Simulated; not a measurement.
**Relaxing Cs₃Br**

The calculation used DFT PBE, scalar-relativistic, plane waves, PAW. Cutoff 420 eV, Γ-centred k mesh, Gaussian smearing, no spin polarisation in the final step.

This is the end of a relaxation of cell and atoms.

```yaml
crystal:
  lattice:
    - [4.68695, 2.70601, 8.73348]
    - [-4.68695, 2.70601, 8.73348]
    - [0.00000, -5.41203, 8.73348]
  atoms:
    - { symbol: Cs, position: [0.10783, 0.39217, 0.75000] }
    - { symbol: Cs, position: [0.75000, 0.10783, 0.39217] }
    - { symbol: Cs, position: [0.39217, 0.75000, 0.10783] }
    - { symbol: Cs, position: [0.89217, 0.60783, 0.25000] }
    - { symbol: Cs, position: [0.25000, 0.89217, 0.60783] }
    - { symbol: Cs, position: [0.60783, 0.25000, 0.89217] }
    - { symbol: Br, position: [0.50000, 0.50000, 0.50000] }
    - { symbol: Br, position: [0.00000, 0.00000, 0.00000] }
```

Energies over the elements count from the elements' standard structures at the same level, with no empirical corrections.

(1) What space group does it have?

(2) How far does it lie from the elements in energy?

(3) Is it a metal?

Answers

(1) R-3c (No. 167). Conventional cell: a = 9.374 Å, c = 26.200 Å. Cs is coordinated by 2 Br at 3.72 Å; Br is coordinated by 6 Cs at 3.72 Å.

(2) -0.85 eV/atom.

(3) Yes, bands cross the Fermi level on the 6×6×6 mesh.

The final run used a 6×6×6 mesh on its 8-atom cell and 0.10 eV smearing. For metals, differences of a few meV/atom aren't resolved. The cell came from a trial start, so Cs₃Br may not exist in this structure.

Cost: 3 runs of about 7.7 core-minutes in all, on Arm Neoverse V2 (shared hosts).